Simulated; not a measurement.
Computed with DFT PBE, scalar-relativistic, plane waves, PAW. All cells share a 420 eV cutoff and Γ-centred k meshes spaced at most about 0.3 Å⁻¹ (about 0.25 or finer for metals, 2π included). No spin polarisation.

All energies are static (0 K, no zero-point motion).

Two relaxed structures of Si₃Sn:

A.

Space group P-6m2 (No. 187). a = 3.569 Å, b = 3.569 Å, c = 7.139 Å, α = 90.00°, β = 90.00°, γ = 120.00°
```csv
atom,site,symmetry,x,y,z
Si,2h,3m.,0.3333,0.6667,0.6954
Si,1f,-6m2,0.6667,0.3333,0.5000
Sn,1e,-6m2,0.6667,0.3333,0.0000
```

B.

Space group P4/mmm (No. 123). a = 3.284 Å, b = 3.284 Å, c = 6.777 Å, α = 90.00°, β = 90.00°, γ = 90.00°
```tsv
atom	site	symmetry	x	y	z
Si	1a	4/mmm	0.0000	0.0000	0.0000
Si	2h	4mm	0.5000	0.5000	0.1862
Sn	1b	4/mmm	0.0000	0.0000	0.5000
```

**Question.** Which is lower in energy, and by how much?

**Answer.** A is lower, by 60 meV/atom. A has space group P-6m2 (No. 187), 19.7 Å³/atom and no gap on its mesh; B has space group P4/mmm (No. 123), 18.3 Å³/atom and no gap. Counting Si atoms around Sn (those within 1.25 times the shortest such distance or 1.15 times the sum of covalent radii; a plus sign parts nearer from farther groups; the shortest distance is added where it is long for a bond), A has Sn 6+2 from 3.0 Å and B has Sn 10 from 3.1 Å. The lower one is the more open, so pressure narrows the difference. Even the lower one lies +0.37 eV/atom against the reference forms of the elements (uncorrected), so neither is stable at this level. Both come from invented guesses. The lowest form computed isn't among them: it has space group P4/nmm (No. 129), 20.7 Å³/atom and lies 18 meV/atom below the best shown.

Cells relaxed within their symmetry can be saddle points. Some structure types and database cells were kept out of the candidates from the start, so a known form may be missing.
